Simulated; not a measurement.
The elements of this relaxed trial crystal are hidden behind letters.

```
lattice vectors (Å)
  -4.4510    4.4510    2.8144
   4.4510   -4.4510    2.8144
   4.4510    4.4510   -2.8144
fractional positions
X 0.5998 0.8010 0.4011
X 0.3999 0.1986 0.5989
X 0.1990 0.6001 0.7987
X 0.8014 0.4002 0.2013
Z 0.7500 0.2500 0.5000
Z 0.3575 0.0524 0.8986
Z 0.0000 0.0000 0.0000
Z 0.9476 0.8462 0.3051
Z 0.1538 0.4589 0.1014
Z 0.5411 0.6425 0.6949
```

These are results of DFT PBE, scalar-relativistic, plane waves, PAW, not measurements. Plane waves to 420 eV, a 6×6×6 mesh through Γ for the 10-atom cell and 0.02 eV Gaussian smearing; no spin polarisation.

```
Space group                               : I-4 (No. 82)
Conventional cell                         : a = 8.902 Å, c = 5.629 Å
Volume per atom                           : 22.30 Å³
Density                                   : 4.08 g/cm³
Formation energy                          : +0.019 eV/atom
Gap on the 6×6×6 mesh of the 10-atom cell : 0.61 eV
```

Energies are uncorrected and count from the elements' standard states at the same level.

Question: X is a p-block element of period 3 and Z is a p-block element of period 4. Which elements are they?

Answer: X = Si, Z = Ge, so the formula is Si2Ge3. Density times volume gives a mean mass of 4.08 × 22.30/1.6605 = 54.8 u per atom, and this set has 54.8 u. Among the elements that the hints allow, noble gases aside, only these give it. Si has 4 Ge at 2.42–2.43 Å; around Ge on a site of symmetry -4 lie 4 Si at 2.43 Å; around Ge on a site of symmetry 1 lie 3 Si at 2.42–2.43 Å and 1 Ge at 2.48 Å; 1 more site not described.

Kohn–Sham gaps at this level usually fall short of measured ones. Symmetry constrained the relaxation, so the result can be a saddle point.

Run times: of two of the runs behind this (PBE cell relaxation; inputs of 10 atoms), the shorter took 24 s of wall time and the longer 99 s, on one thread of Intel Xeon 6975P-C (Granite Rapids). Launch command: `dft run input.yaml --threads 1 --pin off --max-ram 2560MiB --backend cpu --events-out ev --progress --plain --runs-dir out`. The hosts were shared, and the program was a development build.
